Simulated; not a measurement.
Theory: DFT PBE, scalar-relativistic, plane waves, PAW. Settings: cutoff 420 eV, Γ-centred meshes spaced at most about 0.3 Å⁻¹, and about 0.25 Å⁻¹ or finer for metals (2π included), Gaussian smearing. No spin polarisation.

These are static total energies at zero pressure.

Two relaxed structures of Sn2As:

A.

```xyz
6
Lattice="-3.5598 3.5598 3.0887 3.5598 -3.5598 3.0887 3.5598 3.5598 -3.0887" Properties=species:S:1:pos:R:3 pbc="T T T"
Sn    4.6749    1.1152    0.0000
Sn   -1.1152    2.4446    3.0887
Sn    1.1152    2.4446    0.0000
Sn    2.4446    1.1152    3.0887
As    0.0000    0.0000    1.5443
As    0.0000    0.0000    4.6330
```

B.

```xyz
9
Lattice="8.1921 0.0000 0.0000 -4.0960 7.0945 0.0000 0.0000 0.0000 4.0050" Properties=species:S:1:pos:R:3 pbc="T T T"
Sn    2.1984    0.0000    0.0000
Sn    2.9968    5.1906    0.0000
Sn   -1.0992    1.9039    0.0000
Sn    4.8049    0.0000    2.0025
Sn    1.6936    2.9333    2.0025
Sn   -2.4025    4.1612    2.0025
As    0.0000    4.7297    0.0000
As    4.0960    2.3648    0.0000
As    0.0000    0.0000    2.0025
```

Problem. Which would you expect to be lower, and how large is the difference?

Solution. B is lower, by 31 meV/atom. A has space group I4/mcm (No. 140), 26.1 Å³/atom and no gap on its mesh; B has the Fe2P type, space group P-62m (No. 189), 25.9 Å³/atom and no gap. Counting As atoms around Sn (those within 1.25 times the shortest such distance or 1.15 times the sum of covalent radii, 1.27 where that leaves under three; the shortest distance is added where it exceeds 1.18 times the sum of covalent radii; a slash parts the counts of unlike sites), A has Sn 4 from 3.1 Å and B has Sn 4/5 from 3.2 Å. Even the lower one lies +0.11 eV/atom against the reference forms of the elements (uncorrected), so neither is stable at this level. Both come from invented guesses. The lowest form computed isn't among them: it has the anti-cadmium iodide type, space group P-3m1 (No. 164), 26.7 Å³/atom and lies 117 meV/atom below the best shown.

In P-62m an odd number of electrons in the primitive cell allows no gap without spin; a larger cell or a magnetic state could open one. Cells relaxed within their symmetry can be saddle points. Some types were kept out of the candidates beforehand, so the set may lack a known form.
